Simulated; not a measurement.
# Ti2S (T1 sheet): a single-point run

Wanted: a converged single-point run for Ti2S (T1 sheet), and a check of what comes out. The structure is shown as the input types it.

Computed with an electronic-structure code (DFT, PBEsol, PAW with the program's default frozen-core files, scalar-relativistic, unless a step's input says otherwise).

## Step 1: Starting point

Symmetry: P-3m1, No. 164, trigonal system. Conventional cell: a = 3.670 Å, b = 3.670 Å, c = 18.483 Å, α = 90.00°, β = 90.00°, γ = 120.00°. S (site symmetry -3m) is surrounded by 6 Ti at 2.46 Å. Ti (site symmetry 3m) is surrounded by 3 S at 2.46 Å.

Coordinates:

```cif
data_structure
_symmetry_space_group_name_H-M 'P-3m1'
_symmetry_Int_Tables_number 164
_cell_length_a 3.6695
_cell_length_b 3.6695
_cell_length_c 18.4829
_cell_angle_alpha 90.000
_cell_angle_beta 90.000
_cell_angle_gamma 120.000
_cell_volume 215.54
loop_
_atom_site_label
_atom_site_type_symbol
_atom_site_symmetry_multiplicity
_atom_site_Wyckoff_symbol
_atom_site_fract_x
_atom_site_fract_y
_atom_site_fract_z
_atom_site_occupancy
S1 S 1 b 0.00000 0.00000 0.50000 1
Ti1 Ti 2 d 0.33333 0.66667 0.56717 1
```

## Step 2: The run

File input.yaml:

```yaml
crystal:
  lattice:
    - [3.6695320007, 0.0, 0.0]
    - [-1.8347660003, 3.1779079326, 0.0]
    - [0.0, 0.0, 18.4829]
  atoms:
    - { symbol: S, position: [0.0, 0.0, 0.5] }
    - { symbol: Ti, position: [0.3333333333, 0.6666666667, 0.5671672554] }
    - { symbol: Ti, position: [0.6666666667, 0.3333333333, 0.4328327446] }
kpoints:
  mp_grid: { grid: [15, 15, 1] }
  band_path:
    path:
      - [0.0, 0.0, 0.0]
      - [0.5, 0.0, 0.0]
      - [0.3333333333, 0.3333333333, 0.0]
      - [0.0, 0.0, 0.0]
      - [0.0, 0.0, 0.5]
      - [0.5, 0.0, 0.5]
      - [0.3333333333, 0.3333333333, 0.5]
      - [0.0, 0.0, 0.5]
      - [0.5, 0.0, 0.5]
    npoints: 8
scf:
  occupations: { method: methfessel_paxton, width: 2.0 }
  max_iter: 75
hamiltonian:
  xc: pbesol
  pseudopotentials: { kind: paw }
output:
  forces: true
  stress: true
  eigenvalues: true
efield:
  axis: 3
  amplitude: 0
  dipole_correction: true
```

The run is started by

```sh
dft run input.yaml --threads 1 --pin off --max-ram 3584MiB --backend cpu --events-out ev --progress --plain --runs-dir out
```

Q: Will this input give a usable result? If not, why, and what should change?

This run ends as converged, with warnings (vacuum density over bound). Its log warns: «efield: at this solve's end the planar-averaged density reaches -2.66e-5 e/Å³ inside the ramp window [0.8959, 0.1041] (bound 1e-5 e/Å³) ...»

Look at the input: scf.occupations.method is methfessel_paxton; scf.occupations.width is 2.0. The width is far wider than usual, so occupations near the Fermi level are blurred and the entropy term grows.

Run again and compare: set scf.occupations.method to fermi_dirac and scf.occupations.width to 0.03.

Of two timed runs behind this (inputs of 3 atoms), the shorter needed 8.8 s of wall time and the longer 15 s, on one thread of Intel Xeon 6975P-C (Granite Rapids). The hosts were shared with other jobs. The program was a development build.
